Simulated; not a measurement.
# SnS2: a single-point run

The task is a single-point run on SnS2. The structure is shown as the input types it.

Computed with an electronic-structure code (density functional or hybrid calculation with the settings of its input, plane waves (as first typed), unless a step's input says otherwise).

2 further runs of the same task are left out: 1 for a known fault of the program, 1 that didn't finish.

## 1. The structure to begin with

Symmetry: P-3m1, No. 164, trigonal system. Conventional cell: a = 3.661 Å, b = 3.661 Å, c = 5.962 Å, α = 90.00°, β = 90.00°, γ = 120.00°. Sn (site symmetry -3m) is surrounded by 6 S at 2.57 Å. S (site symmetry 3m) has 3 Sn at 2.57 Å as nearest neighbours.

As a file:

```cif
data_structure
_symmetry_space_group_name_H-M 'P-3m1'
_symmetry_Int_Tables_number 164
_cell_length_a 3.6608
_cell_length_b 3.6608
_cell_length_c 5.9618
_cell_angle_alpha 90.000
_cell_angle_beta 90.000
_cell_angle_gamma 120.000
_cell_volume 69.19
loop_
_atom_site_label
_atom_site_type_symbol
_atom_site_symmetry_multiplicity
_atom_site_Wyckoff_symbol
_atom_site_fract_x
_atom_site_fract_y
_atom_site_fract_z
_atom_site_occupancy
Sn1 Sn 1 a 0.00000 0.00000 0.00000 1
S1 S 2 d 0.33333 0.66667 0.24559 1
```

## 2. The calculation

Input file input.yaml:

```yaml
crystal:
  lattice:
    - [3.6607548086, 0.0, 0.0]
    - [-1.8303774043, 3.1703066613, 0.0]
    - [0.0, 0.0, 5.9617808839]
  atoms:
    - { symbol: Sn, position: [0.0, 0.0, 0.0] }
    - { symbol: S, position: [0.3333333333, 0.6666666667, 0.2455905344] }
    - { symbol: S, position: [0.6666666667, 0.3333333333, 0.7544094656] }
kpoints:
  mp_grid: { grid: [6, 6, 4] }
hamiltonian:
  xc: pbe
scf:
  occupations: { method: fixed }
  n_extra_bands: 4
  max_iter: 82
output:
  forces: true
  stress: true
  eigenvalues: true
basis:
  ecutwfc: 120
```

The run is started by

```
$ dft run input.yaml --threads 4 --pin off --max-ram 3686MiB --backend cpu --events-out ev --progress --plain --runs-dir out
```

Q: Will this input give a usable result? If not, why, and what should change?

This run ends as converged, with warnings (cutoff below recommended). Its log warns: «basis.ecutwfc = 120 eV is below the records' recommended 420 eV ...»

In the input, basis.ecutwfc is 120. With so few plane waves the basis is incomplete by a wide margin. The potentials' recommended cutoff is 420 eV.

Run again and compare: delete basis.ecutwfc (the default then holds).

Timing: of two timed runs behind this (inputs of 3 atoms), the shorter took 0.24 s of wall time and the longer 0.6 s, on 4 threads (processor not recorded). For example: PBE single point, 0.6 s. The program was a development build.
